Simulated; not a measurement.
A single-point calculation of PtSSe as a Janus 1T monolayer with the program, at the level PBE+SOC. Cell and atoms come from a relaxation with r2SCAN.

The input:
```yaml
crystal:
  lattice:
    - [3.61956372, 0.0, 0.0]
    - [-1.80978186, 3.1346341321, 0.0]
    - [0.0, 0.0, 29.8735123864]
  atoms:
    - { symbol: Pt, position: [0.0, 0.0, 0.3026626539] }
    - { symbol: S, position: [0.3333333333, 0.6666666667, 0.343450373] }
    - { symbol: Se, position: [0.6666666667, 0.3333333333, 0.2576976684] }
  periodic: [true, true, false]
kpoints:
  mp_grid: { grid: [12, 12, 1] }
  band_path:
    path:
      - [0.0, 0.0, 0.0]
      - [0.5, 0.0, 0.0]
      - [0.3333333333, 0.3333333333, 0.0]
      - [0.135417, 0.135417, 0.0]
      - [0.0, 0.234375, 0.0]
      - [0.2, 0.0, 0.0]
    npoints: 1
hamiltonian:
  xc: pbe
scf:
  occupations: { method: fixed }
  n_extra_bands: 8
magnetization:
  noncollinear: true
  spin_orbit: true
output:
  forces: true
  stress: true
  eigenvalues: true
  write_density: true
  write_potential: true
  elf: true
  volumetric_format: npy
```

Wall time 5.4 s on 1 × NVIDIA H100 80GB HBM3 with 2 threads of AMD EPYC 7R13 Processor (Zen 3), with other jobs on the host, load about 2.4 per core; peak host memory 1.6 GiB.

Main lines of the log:
```
scf.n_extra_bands = 8 over 40 filled bands (N_el = 40.0): the run solves 48 bands
Pseudopotential: Pt, paw_fr, valence charge 18, recommended cutoff 420 eV (normal)
Pseudopotential: S, paw_fr, valence charge 6, recommended cutoff 420 eV (normal)
Pseudopotential: Se, paw_fr, valence charge 16, recommended cutoff 420 eV (normal)
Functional definition: PBE
Crystal: 3 atoms, lattice volume = 338.945 Å³
Basis set: ecut = 420 eV, 6567 PW (Γ)
Symmetry: 6 space group operations + 6 with time reversal
Magnetic group: BNS 156.50 (UNI 1280)
k-points: 19 of 144 (time reversal used)
preconditioner: auto → Resta (q_TF=auto, 1.911 Å⁻¹)  ε∞=2.0  [insulator: Δε(μ)=1.616 eV  ℏωp=9.5 eV]
SCF 1 converged in 11 iterations: F = -18930.039171 eV  dr2 = 3.83e-8
WARN: The output density's exchange-correlation potential varies sharply where the density is thin. Do not read a vacuum level from v_tot or v_xc, or from such a field of the output density. […]
SCF converged after 11 iterations
Magnetization: |M| = 0.0000 μB,  M = (+0.0000, +0.0000, +0.0000) μB
Free energy (F): -18930.039171 eV
Fermi energy:    -5.856697 eV
--- Per-component energies (eV) ---
  E_band       = -1337.568721
  E_kinetic    = 861.464273
  E_local      = -84808.652746
  E_nonlocal   = -379.583695
  E_hartree    = 41773.869005
  E_xc         = -462.965630
  E_vxc        = -488.314014
  E_paw        = -11992.366379
  E_vpaw       = -70.211793
  E_ewald      = 36078.196427
--- Forces (eV/Å), atoms counted from 1 ---
  atom   1  Pt      0.00000      0.00000      0.10970
  atom   2  S       0.00000      0.00000      0.12040
  atom   3  Se      0.00000      0.00000    -0.23003
--- 2D stress c σ (N/m, compression-positive) ---
        1.617140       0.000000       0.000000
        0.000000       1.617140       0.000000
        0.000000       0.000000       0.000000
  P = ½ c Tr σ = 1.6171 N/m
```

The file bands.tsv (bands near the Fermi energy, numbered from 0, rounded):
```tsv
# k_distance	band_30	band_31	band_32	band_33	band_34	band_35	band_36	band_37	band_38	band_39	band_40	band_41	band_42	band_43	band_44	band_45	band_46	band_47
# fermi_ev = -5.856697
# [0, 0, 0] at k_distance = 0.000000
# [0.5, 0, 0] at k_distance = 1.002220
# [0.3333333333, 0.3333333333, 0] at k_distance = 1.580852
# [0.135417, 0.135417, 0] at k_distance = 2.267976
# [0, 0.234375, 0] at k_distance = 2.511248
# [0.2, 0, 0] at k_distance = 2.950658
# levels_relative_to = fermi_ev
0.000	-2.977	-2.977	-1.286	-1.286	-0.773	-0.773	-0.388	-0.388	-0.097	-0.097	2.931	2.931	3.068	3.068	4.655	4.655	5.460	5.460
1.002	-2.890	-2.890	-2.311	-2.311	-2.061	-2.061	-1.749	-1.749	-1.469	-1.469	2.501	2.501	2.753	2.753	4.919	4.919	6.250	6.250
1.581	-3.588	-3.349	-2.874	-2.783	-2.370	-2.365	-1.178	-1.013	-0.947	-0.738	1.605	1.609	2.041	2.137	6.253	6.281	8.125	8.277
2.268	-3.540	-3.472	-2.313	-2.272	-0.896	-0.688	-0.560	-0.323	-0.196	0.023	1.680	1.767	2.018	2.116	5.748	5.759	6.470	6.488
2.511	-3.285	-3.254	-2.292	-2.285	-0.894	-0.697	-0.540	-0.349	-0.201	-0.112	1.423	1.484	2.561	2.574	5.647	5.673	5.986	5.999
2.951	-3.270	-3.235	-2.174	-2.166	-0.771	-0.557	-0.460	-0.256	-0.113	-0.045	1.499	1.547	2.596	2.609	5.498	5.504	6.125	6.145
```
In order the rows are Γ, M, K, K–Γ (0.59), Γ–M (0.47), Γ–M (0.40).

Planar averages along the third cell vector, from rho_z.tsv and v_z.tsv (valence density with its augmentation; electrostatic potential energy of an electron):
```
z (Å)  ρ (e/Å³)  v_es (eV)
 2.54    0.0000      -0.37
 3.44    0.0000      -0.37
 4.03    0.0001      -0.37
 4.63    0.0003      -0.38
 5.08    0.0010      -0.39
 5.53    0.0037      -0.45
 5.97    0.0137      -0.67
 6.57    0.0778      -2.05
 7.02    0.2492      -6.32
 7.47    1.2047      -8.77
 7.92    1.3294     -10.01
 8.36    0.6803     -13.91
 8.96    1.4515     -19.08
 9.41    1.1108     -17.14
 9.86    0.5527     -13.37
10.31    0.3689     -11.08
10.75    0.2785      -7.38
11.35    0.0722      -1.01
11.80    0.0181       0.02
12.25    0.0045       0.28
12.70    0.0011       0.34
13.29    0.0002       0.36
13.74    0.0001       0.37
14.34    0.0000       0.37
```

The PBE+SOC gap is indirect, 1.40 eV (K–Γ (0.59 of the way from K) to Γ–M (0.47 of the way from Γ)), below the direct gap of 1.53 eV at Γ–M (0.47 of the way from Γ). Edges are sought over the mesh and the listed points. The mean in-plane stress at these positions is +1.62 N/m, compression counted positive. The largest force is 0.23 eV/Å.

The calculation is non-magnetic, and the structure need not be a phase that has been made.
